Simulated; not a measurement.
## Si2SnGe: zone-centre modes at 10 GPa

These are results of an electronic-structure code, DFT PBEsol, scalar-relativistic, plane waves, PAW, not measurements. Cutoff 420 eV, 12×12×12 k-points (Γ-centred), Fermi-Dirac smearing of 0.15 eV. No spin polarisation. Phonons by linear response, acoustic sum rule imposed.

The cell, relaxed at 10 GPa:
```
CELL_PARAMETERS angstrom
1.95950 1.13132 6.46341
-1.95950 1.13132 6.46341
0.00000 -2.26264 6.46341
ATOMIC_POSITIONS crystal
Si 0.00615 0.00615 0.00615
Si 0.49480 0.49480 0.49480
Sn 0.62344 0.62344 0.62344
Ge 0.12560 0.12560 0.12560
```

The cell was built by swapping an element in a database structure (itself possibly hypothetical) and relaxing; it need not be the stable form of this composition. In a metal, frequencies and elastic constants depend on the k mesh and the smearing, soft modes and shear constants most.

Optical modes at Γ; i marks an imaginary frequency:
```csv
frequency (meV),degeneracy
5.0,2
26.0,1
48.5,1
48.6,2
51.0,2
53.4,1
```

All 9 optical modes at Γ are real: no displacement of atoms at fixed cell lowers the energy to second order. Strains and modes at other wave vectors aren't tested by this run.

Cost: 1 run of about 12 core-minutes, on Intel Xeon 6975P-C (Granite Rapids) (shared hosts).